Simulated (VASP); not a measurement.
**MgZn2O3: density of states with PBE**

MgZn2O3:

```
Mg Zn O
1.0
     3.27110    0.00000    0.00000
    -1.63555    2.83286    0.00000
     0.00000    0.00000    7.97433
Mg Zn O
1 2 3
Direct
  0.00000 0.00000 0.99716
  0.66667 0.33333 0.66882
  0.33333 0.66667 0.33300
  0.66667 0.33333 0.92007
  0.33333 0.66667 0.58406
  0.00000 0.00000 0.24701
```

The cell was built by a generator and needn't be a form met in nature.

```json
{
  "Program": "VASP 6.6.1",
  "Task": "density of states",
  "Functional": "PBE",
  "Potentials or basis": "VASP PAW PBE potentials, release 64 (Mg, Zn, O)",
  "Cutoff": "520 eV",
  "k mesh": "8 × 8 × 4",
  "Occupations": "gaussian, width 0.03 eV",
  "Spin": "no spin polarisation",
  "k mesh for the DOS": "12 × 12 × 6",
  "Occupations for the DOS": "tetrahedron",
  "Further INCAR settings": "ALGO = Normal; EDIFF = 1e-06; NBANDS = 31"
}
```

The valence electrons inside the program's atomic spheres are Mg 0.42; Zn 10.80, 10.79; O 5.06, 4.99, 5.01.

Levels at points of the mesh, in eV from the valence-band top:
| k point | band 20 | band 21 | band 22 | band 23 | band 24 | band 25 |
| --- | --- | --- | --- | --- | --- | --- |
| (0.00, 0.00, 0.00) | -0.16 | 0.00 | 0.00 | 1.22 | 4.36 | 5.39 |
| (0.50, 0.00, 0.00) | -1.25 | -1.20 | -0.86 | 5.30 | 6.18 | 6.78 |
| (0.00, 0.00, 0.50) | -0.37 | -0.02 | -0.02 | 2.41 | 2.98 | 6.36 |
| (0.50, 0.00, 0.50) | -1.47 | -0.80 | -0.75 | 5.68 | 5.96 | 6.19 |

States per cell in windows of 1 eV (zero at the valence-band top; states under -8 eV left out):
```tsv
from (eV)	total	Zn2_d	Zn3_d	O6_p	O5_p	O4_p	Zn3_s
-8.0	0.00	0.00	0.00	0.00	0.00	0.00	0.00
-7.0	0.00	0.00	0.00	0.00	0.00	0.00	0.00
-6.0	7.65	2.43	2.46	0.47	0.82	0.07	0.11
-5.0	12.75	5.35	5.00	0.45	0.24	0.40	0.08
-4.0	3.53	0.66	0.84	0.29	0.29	0.38	0.12
-3.0	4.17	0.54	0.46	0.51	0.31	0.88	0.07
-2.0	6.37	0.55	0.56	1.01	0.86	1.47	0.03
-1.0	3.73	0.41	0.43	0.79	0.92	0.33	0.01
0.0	0.00	0.00	0.00	0.00	0.00	0.00	0.00
1.0	0.03	0.00	0.00	0.00	0.00	0.00	0.00
2.0	0.19	0.00	0.00	0.02	0.01	0.01	0.02
3.0	0.40	0.00	0.00	0.03	0.04	0.02	0.03
4.0	0.74	0.00	0.00	0.06	0.07	0.05	0.06
5.0	1.64	0.02	0.02	0.11	0.11	0.08	0.09
6.0	2.02	0.03	0.04	0.14	0.13	0.10	0.09
7.0	1.36	0.03	0.04	0.10	0.12	0.08	0.05
```

Run time: 77 s on 2 MPI ranks on Intel(R) Xeon(R) Platinum 8488C (Sapphire Rapids), with other jobs on the host, peak memory 0.31 GiB a rank.
